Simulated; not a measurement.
All numbers below come from DFT PBE, scalar-relativistic, plane waves, PAW. All cells share a 420 eV cutoff and Γ-centred k meshes spaced at most about 0.3 Å⁻¹ (about 0.25 or finer for metals, 2π included). No spin polarisation.

These are static total energies at zero pressure.

Two relaxed structures of Hf₂NbN₂:

A.

```
CELL_PARAMETERS angstrom
3.02466 0.00000 0.00000
-1.51233 2.61944 0.00000
0.00000 0.00000 8.80766
ATOMIC_POSITIONS crystal
Hf 0.66667 0.33333 0.16978
Hf 0.66667 0.33333 0.83022
Nb 0.66667 0.33333 0.50000
N 0.00000 0.00000 0.34284
N 0.00000 0.00000 0.65716
```

B.

```
CELL_PARAMETERS angstrom
-2.01730 2.01730 4.61421
2.01730 -2.01730 4.61421
2.01730 2.01730 -4.61421
ATOMIC_POSITIONS crystal
Hf 0.33287 0.33287 0.00000
Hf 0.66713 0.66713 0.00000
Nb 0.00000 0.00000 0.00000
N 0.25000 0.75000 0.50000
N 0.75000 0.25000 0.50000
```

Task: Which is lower in energy, and by how much?

Result: A is lower, by 0.36 eV/atom. A has space group P-6m2 (No. 187), 14.0 Å³/atom and no gap on its mesh; B has space group I4/mmm (No. 139), 15.0 Å³/atom and no gap. Counting N atoms around Hf and Nb (those within 1.25 times the shortest such distance or 1.15 times the sum of covalent radii, 1.27 where that leaves under three; the shortest distance is added where it exceeds 1.18 times the sum of covalent radii), A has Hf 3, Nb 6 and B has Hf 4, Nb 8 from 3.1 Å. The denser one is the lower, and pressure would at first widen the difference. In A, Hf has 3 N at 2.32 Å, 1 Nb at 2.91 Å and 7 Hf at 2.99–3.02 Å; around Nb lie 6 N at 2.23 Å and 2 Hf at 2.91 Å; N has 3 Nb at 2.23 Å and 3 Hf at 2.32 Å. In B, around Hf lie 4 N at 2.16 Å, 5 Nb at 3.07–3.24 Å and 5 Hf at 3.08–3.24 Å; Nb has 8 N at 3.06 Å and 10 Hf at 3.07–3.24 Å; N has 4 Hf at 2.16 Å, 4 N at 2.85 Å and 4 Nb at 3.06 Å. Both come from invented guesses. Shaken at random and relaxed again, B falls into a cell with space group Cmcm (No. 63), 0.71 eV/atom lower and the lowest form computed, so it is a saddle point or a shallow minimum.

These runs have no spin–orbit coupling, which can matter for Hf. Cells without such a test can be saddle points. Some candidate types were left out of the draw beforehand, so a known form may be missing.
